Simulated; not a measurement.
Method: DFT PBE, scalar-relativistic, plane waves, PAW. Settings: cutoff 420 eV, Γ-centred meshes spaced at most about 0.3 Å⁻¹, and about 0.25 Å⁻¹ or finer for metals (2π included), Gaussian smearing. No spin polarisation.

Temperature and zero-point effects are left out.

Problem. Order these relaxed structures of In2As3 by energy, lowest first, with the energy over the lowest of them.
A.

```xyz
5
Lattice="3.8506 0.0000 0.0000 0.0000 3.8506 0.0000 0.0000 0.0000 8.4451" Properties=species:S:1:pos:R:3 pbc="T T T"
In    1.9253    0.0000    3.1087
In    0.0000    1.9253    5.3364
As    0.0000    1.9253    1.7691
As    1.9253    0.0000    6.6760
As    1.9253    1.9253    0.0000
```

B.

```xyz
5
Lattice="4.4884 0.0000 0.0000 -2.2442 3.8871 0.0000 0.0000 0.0000 8.3000" Properties=species:S:1:pos:R:3 pbc="T T T"
In    0.0000    2.5914    1.3297
In    2.2442    1.2957    6.9704
As    0.0000    0.0000    0.0000
As    0.0000    2.5914    4.0893
As    2.2442    1.2957    4.2107
```

C.

```xyz
5
Lattice="4.9902 0.0000 0.0000 -2.4951 4.3217 0.0000 0.0000 0.0000 5.8813" Properties=species:S:1:pos:R:3 pbc="T T T"
In    0.0000    0.0000    0.0000
In    0.0000    2.8811    2.9406
As    2.4951    1.4406    1.2085
As    2.4951    1.4406    4.6728
As    0.0000    0.0000    2.9406
```

D.

```xyz
5
Lattice="9.5408 0.0000 0.0000 -4.7704 8.2625 0.0000 0.0000 0.0000 2.7698" Properties=species:S:1:pos:R:3 pbc="T T T"
In    0.0000    5.5084    0.0000
In    4.7704    2.7542    0.0000
As    4.7704    0.0000    0.0000
As   -2.3852    4.1313    0.0000
As    2.3852    4.1313    0.0000
```

Solution. B (0 meV/atom), A (48 meV/atom), C (187 meV/atom), D (400 meV/atom). Forms: B P-3m1; A P-4m2; C P-6m2; D P6/mmm. Counting As atoms around In (those within 1.25 times the shortest such distance or 1.15 times the sum of covalent radii; a plus sign parts nearer from farther groups; a slash parts the counts of unlike sites): B has In 4; A has In 4+3; C has In 8/3+6; D has In 3. B holds As–As nets (shortest 2.59 Å); A holds As–As nets (shortest 2.61 Å); C holds As–As pairs (shortest 2.42 Å) (bonds between like non-metal atoms; other contacts aren't counted). All come from invented guesses. Shaken at random and relaxed again, B came back. Even the lowest of the cells shown lies +0.06 eV/atom against the elements.

In P-3m1, P-4m2, P-6m2, P6/mmm an odd number of electrons in the primitive cell allows no gap without spin; a larger cell or a magnetic state could open one. Cells without such a test can be saddle points. Some structure types and database cells were kept out of the candidates from the start, so a known form may be missing.
